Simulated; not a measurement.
Computed with an electronic-structure code, DFT PBE, scalar-relativistic, plane waves, PAW. All cells share a 420 eV cutoff and Γ-centred k meshes spaced at most about 0.3 Å⁻¹ (about 0.25 or finer for metals, 2π included). Spin is collinear in cells that carry moments; the others ran without spin or lost their moments.

Each guess is relaxed in cell and atoms at zero pressure, on a coarse mesh first where it starts far from rest and then on a converged one. The steps can't lower the symmetry of the start, but it can rise. Energies are static (0 K, no zero-point motion).

Two unrelaxed guesses for Be₂Cd₂O:

A.

```
Be Cd O
1.0
     3.69389    0.00000    0.00000
    -1.84695    3.19901    0.00000
     0.00000    0.00000    6.25346
Be Cd O
2 2 1
Direct
  0.33333 0.66667 0.63180
  0.66667 0.33333 0.36820
  0.33333 0.66667 0.26060
  0.66667 0.33333 0.73940
  0.00000 0.00000 0.00000
```

B.

```
Be Cd O
1.0
     3.82299    0.00000    0.00000
     0.00000    3.82299    0.00000
     0.00000    0.00000    7.92616
Be Cd O
4 4 2
Direct
  0.17300 0.50000 0.00000
  0.50000 0.82700 0.50000
  0.82700 0.50000 0.00000
  0.50000 0.17300 0.50000
  0.50000 0.22600 0.00000
  0.22600 0.50000 0.50000
  0.50000 0.77400 0.00000
  0.77400 0.50000 0.50000
  0.00000 0.00000 0.75000
  0.00000 0.00000 0.25000
```

Task: Do they relax into the same structure? If not, which is lower?

Result: No. A ends lower, by 0.92 eV/atom. A: P-3m1 at 14.8 Å³/atom → P-3m1 at 14.4 Å³/atom; B: P4_2/mmc at 11.6 Å³/atom → P4_2/mmc at 17.4 Å³/atom. Counting Be or Cd atoms around O (for each partner element, those within 1.25 times its shortest distance or 1.15 times the sum of covalent radii, where it is the nearest in units of that sum or under 1.3; the shortest distance is added where it is long for a bond), the end of A has O 6 and the end of B has O 8 from 3.5 Å. End of A. Conventional cell: a = 3.414 Å, c = 7.116 Å. Around Be lie 3 Be at 2.14 Å and 4 Cd at 2.57–2.63 Å; Cd is surrounded by 3 O at 2.42 Å and 4 Be at 2.57–2.63 Å; O is surrounded by 6 Cd at 2.42 Å. End of B. Conventional cell: a = 6.092 Å, c = 4.684 Å. Around Be lie 1 Be at 2.03 Å, 2 Cd at 2.37 Å and 2 Cd at 2.62 Å; around Cd lie 2 Be at 2.37 Å, 2 Be at 2.62 Å and 1 Cd at 2.77 Å; O is surrounded by 2 O at 2.34 Å (long contacts).

Ends held by symmetry can be saddle points. Neither end is the lowest form computed: that has space group I4/mmm (No. 139) and lies 0.58 eV/atom below the better end. Even the lowest of the cells shown lies +0.08 eV/atom against the elements. The magnetic state reached may not be the lowest. Some candidate types were left out of the draw beforehand, so a known form may be missing.
